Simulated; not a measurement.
The calculation used DFT PBE, scalar-relativistic, plane waves, PAW. All cells share a 420 eV cutoff and Γ-centred k meshes spaced at most about 0.3 Å⁻¹ (about 0.25 or finer for metals, 2π included). No spin polarisation.

Each guess is relaxed in cell and atoms at zero pressure, on a coarse mesh first where it starts far from rest and then on a converged one. The steps can't lower the symmetry of the start, but it can rise. Energies are static (0 K, no zero-point motion).

Two unrelaxed guesses for CaC:

Guess 1.

Space group R-3m:H (No. 166). a = 3.672 Å, b = 3.672 Å, c = 8.943 Å, α = 90.00°, β = 90.00°, γ = 120.00°
```csv
atom,site,symmetry,x,y,z
Ca,3a,-3m,0.0000,0.0000,0.0000
C,3b,-3m,0.3333,0.6667,0.1667
```

Guess 2.

Space group P6_3/mmc (No. 194). a = 4.212 Å, b = 4.212 Å, c = 5.789 Å, α = 90.00°, β = 90.00°, γ = 120.00°
```json
{"atom": "Ca", "site": "2c", "symmetry": "-6m2", "x": "0.3333", "y": "0.6667", "z": "0.2500"}
{"atom": "C", "site": "2b", "symmetry": "-6m2", "x": "0.0000", "y": "0.0000", "z": "0.2500"}
```

Question: Do they relax into the same structure? If not, which is lower?

Answer: No. Guess 2 ends lower, by 114 meV/atom. Guess 1: R-3m at 17.4 Å³/atom → Pm-3m (caesium chloride type) at 15.2 Å³/atom; Guess 2: P6_3/mmc at 22.2 Å³/atom → P6_3/mmc at 14.9 Å³/atom. Counting C atoms around Ca (those within 1.25 times the shortest such distance or 1.15 times the sum of covalent radii), the end of guess 1 has Ca 8 and the end of guess 2 has Ca 3. End of guess 1. Conventional cell: a = 3.120 Å. Ca has 8 C at 2.70 Å and 6 Ca at 3.12 Å; around C lie 8 Ca at 2.70 Å and 6 C at 3.12 Å. End of guess 2. Conventional cell: a = 4.293 Å, c = 3.728 Å. Ca is surrounded by 3 C at 2.48 Å; C is surrounded by 2 C at 1.86 Å and 3 Ca at 2.48 Å.

Ends held by symmetry can be saddle points. Neither end is the lowest form computed: that has space group P-3m1 (No. 164) and lies 0.89 eV/atom below the better end. Even the lowest of the cells shown lies +0.97 eV/atom against the elements. Some candidate types were left out of the draw beforehand, so a known form may be missing.
